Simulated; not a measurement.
Settings compared: CaCNO

The input file (plane waves):

```yaml
crystal:
  lattice:
    - [1.217247, -3.498401, 0.0]
    - [0.0, 1.960966, -3.142471]
    - [4.418635, 3.498401, 0.0]
  atoms:
    - { symbol: Ca, position: [0.5, 0.5, 0.5] }
    - { symbol: O, position: [0.92, 0.08, 0.76] }
    - { symbol: C, position: [0.995, 0.005, 0.985] }
    - { symbol: "N", position: [0.075, 0.925, 0.225] }
  symmetry: { tolerance: 0.0003 }
kpoints:
  mp_grid: { grid: [6, 6, 6], shift: [0, 0, 0] }
magnetization:
  spin_polarized: false
scf:
  occupations: { method: tetrahedron }
hamiltonian:
  pseudopotentials: { kind: paw }
  xc: r2scan
basis:
  ecutwfc: 500
output:
  forces: true
  stress: true
  eigenvalues: true
  write_density: true
  write_potential: true
  elf: true
  volumetric_format: npy
```

Launch command:

```bash
dft run input.yaml --threads 1 --pin off --max-ram 2560MiB --backend cpu --events-out ev --progress --plain --runs-dir out
```

Origin of the cell: a known structure type with other elements, at an estimated volume, so it need not be a known compound.

Output of this run (shortened):

```
SCF iter   1: F=—  HF=-3027.069297 eV  Δρ=1.10e-2  dr2=9.40e-2  dr2_τ=4.39e-1
SCF iter   2: F=—  HF=-3027.129657 eV  Δρ=6.07e-3  dr2=3.91e-2  dr2_τ=1.19e-3
SCF iter   3: F=—  HF=-3027.124217 eV  Δρ=2.71e-3  dr2=1.18e-2  dr2_τ=7.26e-4
SCF iter   4: F=—  HF=-3027.123334 eV  Δρ=1.23e-3  dr2=2.33e-3  dr2_τ=1.42e-4
SCF iter   5: F=—  HF=-3027.123518 eV  Δρ=2.91e-4  dr2=8.21e-5  dr2_τ=7.43e-6
SCF iter   6: F=—  HF=-3027.123524 eV  Δρ=1.17e-4  dr2=1.22e-5  dr2_τ=1.10e-6
SCF iter   7: F=—  HF=-3027.123534 eV  Δρ=5.73e-5  dr2=2.53e-6  dr2_τ=1.84e-7
SCF iter   8: F=—  HF=-3027.123527 eV  Δρ=2.86e-5  dr2=8.66e-7  dr2_τ=7.29e-8
SCF iter   9: F=—  HF=-3027.123525 eV  Δρ=8.54e-6  dr2=1.06e-7  dr2_τ=4.46e-9
SCF iter  10: F=-3027.123524 eV  HF=-3027.123524 eV  Δρ=2.19e-6  dr2=8.63e-9  dr2_τ=1.50e-10
SCF 1 converged in 10 iterations: F = -3027.123524 eV  dr2 = 8.63e-9
SCF converged after 10 iterations
Stability not checked: this state was not tested for a lower state beside it, because cold or Methfessel-Paxton smearing, or corrected tetrahedra, fill the levels in a way that the test cannot read (fill_not_monotonic; […]
Free energy (F): -3027.123524 eV
Harris-Foulkes:  -3027.123524 eV  (|F-HF|=2.41e-9)
Internal energy: -3027.123524 eV  (E = F + TS)
E sigma→0 (E₀):  -3027.123524 eV
Fermi energy:    8.482418 eV
--- Per-component energies (eV) ---
  E_band       = -245.012480
  E_kinetic    = 673.245556
  E_local      = -1668.489551  (includes V_loc(G=0)·N_el)
  E_nonlocal   = 184.446695
  E_hartree    = 554.682953
  E_xc         = -313.784380
  E_vxc        = -446.421712  (∫ρ·V_xc dr)
  E_paw        = -1253.963306  (= ΣΔE_a)
  E_vpaw       = -125.146458  (= ΣTr[D̂ρ^β])
  E_aug_tail   = 0.001047  (compensation charges beyond the density's cutoff)
  E_vtau       = 27.985495  (kinetic-family band-sum trace: ∫τ·v_τ [+ j·A + Jᵃ·Aᵃ] dr)
  E_ewald      = -1202.955593
  E_core_change = -0.306945  (= ΣΔE_core)
  E_smearing   = -0.000000  (= −TS)
  Σ components = -3027.123524   (vs F -3027.123524, Δ=0.00e0)
--- Forces (eV/Å), atoms counted from 1 ---
  atom   1  Ca    -0.766082    -0.266553    -0.166335
  atom   2  O     -4.516636    -1.571534    -0.980671
  atom   3  C      7.686746     2.674554     1.668978
  atom   4  N     -2.404150    -0.836508    -0.521999
  max |Σ_I F_I| component: 1.22e-4 eV/Å
--- Stress (GPa, compression-positive) ---
       -0.082303       0.019621       0.012244
        0.019621      -0.131866       0.004260
        0.012244       0.004260      -0.136035
  P = ⅓ Tr σ = -0.1167 GPa (-1.167 kbar)
```

The same input was run again with these changes:

1. `scf.occupations.method` tetrahedron → fermi_dirac; `scf.occupations.width` default → 0.025; `hamiltonian.xc` r2scan → revpbe
2. `hamiltonian.pseudopotentials` { kind: paw } → { kind: paw, source: jth }; `kpoints.mp_grid.grid` [6, 6, 6] → [2, 2, 2]
3. `scf.mixing.algorithm` default → msr1; `scf.mixing.beta` default → 0.9; `kpoints.mp_grid.shift` [0, 0, 0] → [0.5, 0.5, 0.5]
4. `accuracy` default → high; `hamiltonian.dispersion` default → d4; `crystal.symmetry` { tolerance: 0.0003 } → { detect: false }

```tsv
run	end	SCF iterations	P (GPa)	max force component (eV/Å)	moment (μB)	ΔE(σ→0) (meV/atom)
base	converged	10	-0.12	7.687	–	0
1	converged	9	4.63	7.779	–	–
2	converged	11	-0.75	8.137	–	–
3	converged	9	0.04	7.658	–	1.57
4	converged	12	-0.58	7.691	–	–
```

Energies are compared only where functional, datasets, charge and starting cell are the same.

Not properties of the system: run 2 (too coarse or loose: `kpoints.mp_grid.grid` = [2, 2, 2]).

Caveats of the base run: forces and stress under tetrahedra may miss the slope of the energy; no moments, though an odd count or open d shells may carry them; the given cell is far from equilibrium, with atoms too close or a volume far off; the k mesh is coarse if the cell is a metal.

Run 1: forces of this functional can be a tenth off on datasets made under PBE.
Run 2: the cutoff lies below the datasets' advice.
Run 3: the k mesh keeps only part of the crystal's symmetry.

Time of the base run: 12 s of wall time on 1 CPU thread(s) of a shared host, from the program's own first density.
